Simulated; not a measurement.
Surface calculation: diamond Si (100), 6 layers

The slab is cut from the diamond crystal, the stable phase, as relaxed on PAW files (20.17 Å³/atom), with 16 Å of vacuum and a dipole correction:

```yaml
crystal:
  lattice:
    - [3.84963, 0.00000, 0.00000]
    - [0.00000, 3.84963, 0.00000]
    - [0.00000, 0.00000, 22.80530]
  atoms:
    - { symbol: Si, position: [0.75000, 0.00000, 0.35080] }
    - { symbol: Si, position: [0.25000, 0.00000, 0.41048] }
    - { symbol: Si, position: [0.25000, 0.50000, 0.47016] }
    - { symbol: Si, position: [0.75000, 0.50000, 0.52984] }
    - { symbol: Si, position: [0.75000, 0.00000, 0.58952] }
    - { symbol: Si, position: [0.25000, 0.00000, 0.64920] }
```

All numbers are r²SCAN results (scalar-relativistic) from the program, with a Γ-centred 7×7×1 k mesh, Fermi–Dirac smearing of 0.02 eV, no spin polarisation. Methods: LAPW: all electrons, basis error target 1 meV/atom; PAW: frozen-core files, cutoff 500 eV.

The bulk energy comes from a cell in the slab's orientation on a 7×7×5 mesh. The surface energy is (E(slab) − N·E(bulk))/2A at zero smearing, the mean of both faces; thin slabs carry quantum-size effects.

The PAW files were made under PBE. Real surfaces of this kind reconstruct, which a 1×1 cell forbids.

Task: As cut, the LAPW slab lies 4.376 eV above 6 atoms of bulk. What surface energy is that?

Result: Over two faces of 14.82 Å² it is 147.7 meV/Å², and times 16.02 J/m² per eV/Å² that gives γ = 2.366 J/m².

Task: What do relaxation and the other method give, and what work function comes out?

Result: 

| method | γ as cut (J/m²) | γ relaxed (J/m²) | Φ as cut (eV) | Φ relaxed (eV) |
| --- | --- | --- | --- | --- |
| LAPW | 2.366 | 2.363 | 5.55 | 5.55 |
| PAW | 2.366 | 2.363 | 5.55 | 5.55 |

Task: How do the spacings between the planes relax?

Result: From the bottom face up: d12 -1.5 % of 1.361 Å, d23 +1.1 % of 1.361 Å, d34 -1.4 % of 1.361 Å, d45 +1.1 % of 1.361 Å, d56 -1.5 % of 1.361 Å.

Task: What changes if the images along the normal are cut off in place of the dipole correction?

Result: LAPW then gives: no gap, work function 5.55 eV; PAW: no gap, work function 5.55 eV.

Task: A 2p core hole is made on one atom of each kind in every 1×1 cell (PAW hole dataset, neutral cell, valence without spin). What does it cost by layer?

Result: layer 1 100.17 eV, layer 2 100.56 eV, layer 3 100.71 eV. Shifts between layers mean more than the absolute values, and a whole layer of holes screens otherwise than one hole.

Run times: 9 timed runs behind this (inputs of 4 to 6 atoms) took 1.7 to 68 s of wall time each (median 31 s), on 2 threads of Intel Xeon 6975P-C (Granite Rapids). Launch command: `dft run input.yaml --threads 2 --pin off --max-ram 4096MiB --backend cpu --events-out ev --progress --plain --runs-dir out`. The hosts were shared, so the times are rough. The program was a development build.
